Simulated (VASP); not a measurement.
**Mg2Ge in VASP: how settings move the PBE single point**

Aim: see what changed inputs do to the PBE single point of Mg2Ge (antifluorite), under -4.0 % equal strain in all directions.

Code: VASP 6.6.1. PAW datasets, plane waves. (Simulation; spin polarisation is off.)

**1. The cell**

The cell comes from an earlier relaxation with r2SCAN in another program.

Space group Fm-3m (No. 225), cubic; conventional cell a = 6.112 Å, 19.02 Å³ an atom. Ge has 8 Mg at 2.65 Å; Mg has 4 Ge at 2.65 Å.

The structure in full:

```xyz
3
Lattice="0.0000 3.0558 3.0558 3.0558 0.0000 3.0558 3.0558 3.0558 0.0000" Properties=species:S:1:pos:R:3 pbc="T T T"
Ge    0.0000    0.0000    0.0000
Mg    1.5279    1.5279    1.5279
Mg    4.5837    4.5837    4.5837
```

**2. Baseline**

The input, INCAR:

```
ENCUT = 520.000000
SIGMA = 0.020000
EDIFF = 1.00e-07
GGA = PE
PREC = Accurate
IBRION = -1
ISIF = 2
ISMEAR = -1
NBANDS = 16
NELM = 120
NSW = 0
LASPH = .TRUE.
LCHARG = .TRUE.
LELF = .TRUE.
LWAVE = .FALSE.
LREAL = .FALSE.
```

The input, KPOINTS:

```
KPOINTS created by Atomic Simulation Environment
0
Gamma
8 8 8
0 0 0
```

The input, POSCAR:

```
Ge Mg
 1.0000000000000000
     0.0000000000000000    3.0557771880000000    3.0557771880000000
     3.0557771880000000    0.0000000000000000    3.0557771880000000
     3.0557771880000000    3.0557771880000000    0.0000000000000000
 Ge  Mg
   1   2
Cartesian
  0.0000000000000000  0.0000000000000000  0.0000000000000000
  1.5278885940000000  1.5278885940000000  1.5278885940000000
  4.5836657819999997  4.5836657819999997  4.5836657819999997
```

A file KPOINTS_OPT adds named points for the levels; it doesn't enter the self-consistent loop.

Potentials: the recommended PBE PAW datasets, 18 valence electrons.

Launch:

```console
$ mpirun -np 1 vasp_std
```

The closing lines of the self-consistent loop in OSZICAR:

```text
DAV:  11    -0.811427098099E+01   -0.38488E-05   -0.18876E-05  1088   0.531E-02    0.710E-03
DAV:  12    -0.811427056915E+01    0.41184E-06   -0.47668E-06  1232   0.204E-02    0.918E-04
DAV:  13    -0.811427059495E+01   -0.25799E-07   -0.31465E-07  1016   0.349E-03
   1 F= -.81142706E+01 E0= -.81141042E+01  d E =-.332778E-03
```

Run time: 17 s. Hardware: 1 MPI rank of Intel Xeon Platinum 8488C, shared host; peak memory 0.19 GiB.

It gives: energy (σ→0) -8.1141 eV, pressure 9.84 GPa, gap on the mesh 0.02 eV.

**3. Try 1**

The input, INCAR:

```
ENCUT = 520.000000
SIGMA = 0.020000
EDIFF = 1.00e-07
PREC = Accurate
IBRION = -1
ISIF = 2
ISMEAR = -1
NBANDS = 16
NSW = 0
LASPH = .TRUE.
LCHARG = .FALSE.
LWAVE = .FALSE.
LREAL = .FALSE.
METAGGA = RSCAN
NELM = 56
```

KPOINTS is that of step 2.

POSCAR is that of step 2.

Launch:

```console
$ mpirun -np 1 vasp_std
```

Printed to the terminal (iteration lines stand in OSZICAR):

```text
POSCAR found type information on POSCAR GeMg
 POSCAR found :  2 types and       3 ions
 -----------------------------------------------------------------------------
|                                                                             |
|                                                                             |
|     You enforced a specific xc type in the INCAR file but a different       |
|     I HOPE YOU KNOW WHAT YOU ARE DOING!                                     |
|                                                                             |
 -----------------------------------------------------------------------------

 LDA part: xc-table for (None), standard interpolation
 POSCAR, INCAR and KPOINTS ok, starting setup
 FFT: planning ... GRIDC
 FFT: planning ... GRID_SOFT
 FFT: planning ... GRID
 WAVECAR not read
 entering main loop
```

OSZICAR:

```text
N       E                     dE             d eps       ncg     rms          rms(c)
DAV:   1     0.641492111817E+02    0.64149E+02   -0.92168E+03   992   0.207E+03
DAV:   2    -0.248267007059E+02   -0.88976E+02   -0.85540E+02  1072   0.432E+02
DAV:   3    -0.361100420837E+02   -0.11283E+02   -0.11245E+02  1096   0.908E+01
DAV:   4    -0.364219698788E+02   -0.31193E+00   -0.31190E+00  1176   0.156E+01
DAV:   5    -0.364282627964E+02   -0.62929E-02   -0.62929E-02  1128   0.245E+00    0.365E+00
DAV:   6    -0.347558437169E+02    0.16724E+01   -0.57368E-01  1104   0.490E+00    0.190E+00
DAV:   7    -0.347141978976E+02    0.41646E-01   -0.36110E-01  1136   0.290E+00    0.603E-01
DAV:   8    -0.347255628265E+02   -0.11365E-01   -0.57039E-02  1200   0.383E+00    0.165E-01
DAV:   9    -0.347242777943E+02    0.12850E-02   -0.20190E-03  1184   0.816E-01    0.907E-02
DAV:  10    -0.347239894323E+02    0.28836E-03   -0.17262E-03  1072   0.718E-01    0.185E-02
DAV:  11    -0.347239635828E+02    0.25849E-04   -0.56823E-05  1272   0.916E-02    0.151E-02
DAV:  12    -0.347239232468E+02    0.40336E-04   -0.17868E-05  1152   0.569E-02    0.410E-03
DAV:  13    -0.347239213456E+02    0.19012E-05   -0.39493E-06  1184   0.238E-02    0.274E-03
DAV:  14    -0.347239112397E+02    0.10106E-04   -0.67629E-07  1080   0.530E-03    0.878E-04
DAV:  15    -0.347239096907E+02    0.15490E-05   -0.40357E-08   648   0.304E-03    0.556E-04
DAV:  16    -0.347239075629E+02    0.21279E-05   -0.23851E-08   544   0.167E-03    0.162E-04
DAV:  17    -0.347239069803E+02    0.58259E-06   -0.40987E-09   560   0.513E-04    0.831E-05
DAV:  18    -0.347239066747E+02    0.30554E-06   -0.14460E-09   552   0.250E-04    0.527E-05
DAV:  19    -0.347239066015E+02    0.73222E-07   -0.35945E-10   536   0.124E-04
   1 F= -.34723907E+02 E0= -.34723905E+02  d E =-.230497E-05
```

OUTCAR, selected sections:

```text
k-points           NKPTS =     29   k-points in BZ     NKDIM =     29   number of bands    NBANDS=     16

   NELECT =      18.0000    total number of electrons

   dimension x,y,z NGX =    32 NGY =   32 NGZ =   32
   dimension x,y,z NGXF=    64 NGYF=   64 NGZF=   64

  energy-cutoff  :      520.00
  volume of cell :       57.07
      direct lattice vectors                 reciprocal lattice vectors
     0.000000000  3.055777188  3.055777188    -0.163624495  0.163624495  0.163624495
     3.055777188  0.000000000  3.055777188     0.163624495 -0.163624495  0.163624495
     3.055777188  3.055777188  0.000000000     0.163624495  0.163624495 -0.163624495

 k-points in reciprocal lattice and weights: KPOINTS created by Atomic Simulation Env
   0.00000000  0.00000000  0.00000000       0.002
   0.12500000  0.00000000  0.00000000       0.016
   0.25000000  0.00000000  0.00000000       0.016
   0.37500000  0.00000000  0.00000000       0.016
   0.50000000  0.00000000  0.00000000       0.008
   0.12500000  0.12500000  0.00000000       0.012
   0.25000000  0.12500000  0.00000000       0.047
   0.37500000  0.12500000  0.00000000       0.047
[... 21 more k-points ...]

 E-fermi :   4.3372

 k-point     1 :       0.0000    0.0000    0.0000
  band No.  band energies     occupation
      1     -20.0444      2.00000
      2     -20.0444      2.00000
      3     -20.0444      2.00000
      4     -20.0186      2.00000
      5     -20.0186      2.00000
      6      -6.5662      2.00000
      7       4.1878      1.99886
      8       4.1879      1.99885
      9       4.1879      1.99885
     10       6.5632      0.00000
     11       7.6402      0.00000
     12       7.6402      0.00000
     13       7.6402      0.00000
     14      10.9345      0.00000
     15      10.9345      0.00000
     16      12.5351      0.00000

 k-point     2 :       0.1250    0.0000    0.0000
  band No.  band energies     occupation
      1     -20.0444      2.00000
      2     -20.0441      2.00000
      3     -20.0441      2.00000
      4     -20.0186      2.00000
      5     -20.0186      2.00000
      6      -6.4104      2.00000
      7       2.8686      2.00000
      8       4.0191      2.00000
      9       4.0191      2.00000
     10       6.9262      0.00000
     11       7.9498      0.00000
     12       7.9498      0.00000
     13       8.4420      0.00000
     14      10.1655      0.00000
     15      10.1655      0.00000
     16      12.0778      0.00000

 k-point     3 :       0.2500    0.0000    0.0000
  band No.  band energies     occupation
      1     -20.0442      2.00000
      2     -20.0434      2.00000
      3     -20.0434      2.00000
      4     -20.0185      2.00000
      5     -20.0185      2.00000
      6      -5.9708      2.00000
      7       0.9795      2.00000
      8       3.7044      2.00000
      9       3.7045      2.00000
     10       6.6324      0.00000
     11       8.0538      0.00000
     12       8.0538      0.00000
     13      10.1506      0.00000
     14      10.2276      0.00000
     15      10.2276      0.00000
     16      11.6107      0.00000

[... the tables of k-points 4 to 29 left out ...]

  Total        2.9627374      2.9627374      2.9627374      0.0000000      0.0000000     -0.0000000
  in kB       83.1780414     83.1780414     83.1780414      0.0000000      0.0000000     -0.0000000
  external PRESSURE =      83.1780414 kB  Pullay stress =       0.0000000 kB

 POSITION                                       TOTAL-FORCE (eV/Angst)
 -----------------------------------------------------------------------------------
      0.00000      0.00000      0.00000         0.000000     -0.000000     -0.000000
      1.52789      1.52789      1.52789         0.000000      0.000000      0.000000
      4.58367      4.58367      4.58367        -0.000000     -0.000000     -0.000000
 -----------------------------------------------------------------------------------
    total drift:                                0.000000     -0.000000      0.000000

  FREE ENERGIE OF THE ION-ELECTRON SYSTEM (eV)
  ---------------------------------------------------
  free  energy   TOTEN  =       -34.7239066015 eV

  energy  without entropy=      -34.7239042965  energy(sigma->0) =      -34.72390545
```

It took 80 s on 1 MPI rank of Intel Xeon Platinum 8488C, shared host; peak memory 0.19 GiB.

Changed: METAGGA = RSCAN, NELM = 56. VASP runs to the end. Its total energy is on another scale than the reference's; the pressure goes from 9.8 to 8.3 GPa, the gap on the mesh goes from 0.02 to 0.30 eV. The functional is now rSCAN, on datasets made with PBE.

**4. Try 2**

INCAR: that of step 2 with these lines changed.

```diff
@@ -12,5 +12,6 @@
 LASPH = .TRUE.
-LCHARG = .TRUE.
-LELF = .TRUE.
+LCHARG = .FALSE.
 LWAVE = .FALSE.
 LREAL = .FALSE.
+AMIX = 0.2
+BMIX = 0.0001
```

KPOINTS is that of step 2.

POSCAR is that of step 2.

Launch:

```console
$ mpirun -np 1 vasp_std
```

Printed to the terminal (iteration lines stand in OSZICAR):

```text
POSCAR found type information on POSCAR GeMg
 POSCAR found :  2 types and       3 ions
 LDA part: xc-table for (Slater+PW92), standard interpolation
 POSCAR, INCAR and KPOINTS ok, starting setup
 FFT: planning ... GRIDC
 FFT: planning ... GRID_SOFT
 FFT: planning ... GRID
 WAVECAR not read
 entering main loop
```

OSZICAR:

```text
N       E                     dE             d eps       ncg     rms          rms(c)
DAV:   1     0.883293271012E+02    0.88329E+02   -0.89176E+03   992   0.200E+03
DAV:   2     0.242588040796E+01   -0.85903E+02   -0.82646E+02  1080   0.417E+02
DAV:   3    -0.829999194094E+01   -0.10726E+02   -0.10692E+02  1096   0.870E+01
DAV:   4    -0.858953985237E+01   -0.28955E+00   -0.28952E+00  1152   0.148E+01
DAV:   5    -0.859531915328E+01   -0.57793E-02   -0.57793E-02  1136   0.231E+00    0.351E+00
DAV:   6    -0.831136967214E+01    0.28395E+00   -0.17072E-01  1184   0.241E+00    0.257E+00
DAV:   7    -0.812120105484E+01    0.19017E+00   -0.51733E-01  1128   0.284E+00    0.913E-01
DAV:   8    -0.811488283326E+01    0.63182E-02   -0.70433E-02  1184   0.393E+00    0.261E-01
DAV:   9    -0.811487584557E+01    0.69877E-05   -0.12399E-03  1168   0.318E-01    0.136E-01
DAV:  10    -0.811429475444E+01    0.58109E-03   -0.28487E-03  1192   0.904E-01    0.405E-02
DAV:  11    -0.811427516576E+01    0.19589E-04   -0.95169E-05  1208   0.994E-02    0.106E-02
DAV:  12    -0.811427116483E+01    0.40009E-05   -0.15377E-05  1216   0.565E-02    0.454E-03
DAV:  13    -0.811427051002E+01    0.65480E-06   -0.87830E-07  1072   0.624E-03    0.110E-03
DAV:  14    -0.811427048176E+01    0.28267E-07   -0.63654E-08   712   0.145E-03
   1 F= -.81142705E+01 E0= -.81141042E+01  d E =-.332613E-03
```

From OUTCAR:

```text
k-points           NKPTS =     29   k-points in BZ     NKDIM =     29   number of bands    NBANDS=     16

   NELECT =      18.0000    total number of electrons

   dimension x,y,z NGX =    32 NGY =   32 NGZ =   32
   dimension x,y,z NGXF=    64 NGYF=   64 NGZF=   64

  energy-cutoff  :      520.00
  volume of cell :       57.07
      direct lattice vectors                 reciprocal lattice vectors
     0.000000000  3.055777188  3.055777188    -0.163624495  0.163624495  0.163624495
     3.055777188  0.000000000  3.055777188     0.163624495 -0.163624495  0.163624495
     3.055777188  3.055777188  0.000000000     0.163624495  0.163624495 -0.163624495

 k-points in reciprocal lattice and weights: KPOINTS created by Atomic Simulation Env
   0.00000000  0.00000000  0.00000000       0.002
   0.12500000  0.00000000  0.00000000       0.016
   0.25000000  0.00000000  0.00000000       0.016
   0.37500000  0.00000000  0.00000000       0.016
   0.50000000  0.00000000  0.00000000       0.008
   0.12500000  0.12500000  0.00000000       0.012
   0.25000000  0.12500000  0.00000000       0.047
   0.37500000  0.12500000  0.00000000       0.047
[... 21 more k-points ...]

 E-fermi :   4.3676

 k-point     1 :       0.0000    0.0000    0.0000
  band No.  band energies     occupation
      1     -19.2954      2.00000
      2     -19.2954      2.00000
      3     -19.2954      2.00000
      4     -19.2704      2.00000
      5     -19.2704      2.00000
      6      -5.9810      2.00000
      7       4.3595      1.20096
      8       4.3595      1.20075
      9       4.3595      1.20075
     10       6.1691      0.00000
     11       7.4837      0.00000
     12       7.4837      0.00000
     13       7.4837      0.00000
     14      10.7224      0.00000
     15      10.7224      0.00000
     16      11.8208      0.00000

 k-point     2 :       0.1250    0.0000    0.0000
  band No.  band energies     occupation
      1     -19.2954      2.00000
      2     -19.2952      2.00000
      3     -19.2952      2.00000
      4     -19.2704      2.00000
      5     -19.2704      2.00000
      6      -5.8319      2.00000
      7       3.0156      2.00000
      8       4.1939      1.99966
      9       4.1939      1.99966
     10       6.6203      0.00000
     11       7.7828      0.00000
     12       7.7828      0.00000
     13       8.1754      0.00000
     14       9.9173      0.00000
     15       9.9173      0.00000
     16      11.5142      0.00000

 k-point     3 :       0.2500    0.0000    0.0000
  band No.  band energies     occupation
      1     -19.2953      2.00000
      2     -19.2945      2.00000
      3     -19.2945      2.00000
      4     -19.2703      2.00000
      5     -19.2703      2.00000
      6      -5.4106      2.00000
      7       1.1908      2.00000
      8       3.8898      2.00000
      9       3.8898      2.00000
     10       6.3382      0.00000
     11       7.8836      0.00000
     12       7.8836      0.00000
     13       9.7479      0.00000
     14       9.9550      0.00000
     15       9.9550      0.00000
     16      11.0271      0.00000

[... the tables of k-points 4 to 29 left out ...]

  Total        3.5142083      3.5142083      3.5142083      0.0000000      0.0000000      0.0000000
  in kB       98.6604380     98.6604380     98.6604380      0.0000000      0.0000000      0.0000000
  external PRESSURE =      98.6604380 kB  Pullay stress =       0.0000000 kB

 POSITION                                       TOTAL-FORCE (eV/Angst)
 -----------------------------------------------------------------------------------
      0.00000      0.00000      0.00000         0.000000      0.000000     -0.000000
      1.52789      1.52789      1.52789        -0.000000     -0.000000     -0.000000
      4.58367      4.58367      4.58367         0.000000      0.000000      0.000000
 -----------------------------------------------------------------------------------
    total drift:                                0.000000     -0.000000      0.000000

  FREE ENERGIE OF THE ION-ELECTRON SYSTEM (eV)
  ---------------------------------------------------
  free  energy   TOTEN  =        -8.1142704818 eV

  energy  without entropy=       -8.1139378685  energy(sigma->0) =       -8.11410418
```

Run time: 16 s. Hardware: 1 MPI rank of Intel Xeon Platinum 8488C, shared host; peak memory 0.18 GiB.

Changed: AMIX = 0.2, BMIX = 0.0001. VASP runs to the end. Against the reference the energy moves by less than 0.1 meV/atom. The route differs and the result agrees.

(Part 1 of 2 ends here.)
